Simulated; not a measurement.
Level of theory: DFT PBE, scalar-relativistic, plane waves, PAW, and for the lanthanide a 4f-in-core norm-conserving potential. All cells share a 770 eV cutoff and Γ-centred k meshes spaced at most about 0.3 Å⁻¹ (about 0.25 or finer for metals, 2π included). No spin polarisation.

Each guess is relaxed in cell and atoms at zero pressure, on a coarse mesh first where it starts far from rest and then on a converged one. The steps can't lower the symmetry of the start, but it can rise. Energies are static (0 K, no zero-point motion).

Two unrelaxed guesses for Er₄Se:

A.

Space group P4/mmm (No. 123). a = 3.952 Å, b = 3.952 Å, c = 8.047 Å, α = 90.00°, β = 90.00°, γ = 90.00°
```tsv
atom	site	symmetry	x	y	z
Er	2h	4mm	0.5000	0.5000	0.6309
Er	2g	4mm	0.0000	0.0000	0.2544
Se	1c	4/mmm	0.5000	0.5000	0.0000
```

B.

Space group R-3m:H (No. 166). a = 6.199 Å, b = 6.199 Å, c = 13.523 Å, α = 90.00°, β = 90.00°, γ = 120.00°
```
atom  site  symmetry       x       y       z
  Er    9e      .2/m  0.1667  0.3333  0.3333
  Er    3b       -3m  0.3333  0.6667  0.1667
  Se    3a       -3m  0.0000  0.0000  0.0000
```

Question: Do they relax into the same structure? If not, which is lower?

Answer: No. A ends lower, by 0.82 eV/atom. A: P4/mmm at 25.1 Å³/atom → P4/mmm at 29.0 Å³/atom; B: R-3m at 30.0 Å³/atom → R-3m at 39.3 Å³/atom. Counting Er atoms around Se (those within 1.25 times the shortest such distance or 1.15 times the sum of covalent radii, 1.27 where that leaves under three), the end of A has Se 8 and the end of B has Se 6. End of A. Conventional cell: a = 3.504 Å, c = 11.823 Å. Er on its first site has 9 Er at 3.41–3.50 Å; Er on its second site is surrounded by 4 Se at 3.04 Å and 9 Er at 3.48–3.53 Å; around Se lie 8 Er at 3.04 Å and 4 Se at 3.50 Å. End of B. Conventional cell: a = 6.203 Å, c = 17.693 Å. Er on a site of symmetry 2/m has 4 Er at 3.10 Å, 2 Se at 3.10 Å and 2 Er at 3.45 Å; around Er on a site of symmetry -3m lie 6 Er at 3.45 Å; around Se lie 6 Er at 3.10 Å.

Ends held by symmetry can be saddle points.

The lanthanide is trivalent by construction, without f bands, f moments or other valences.
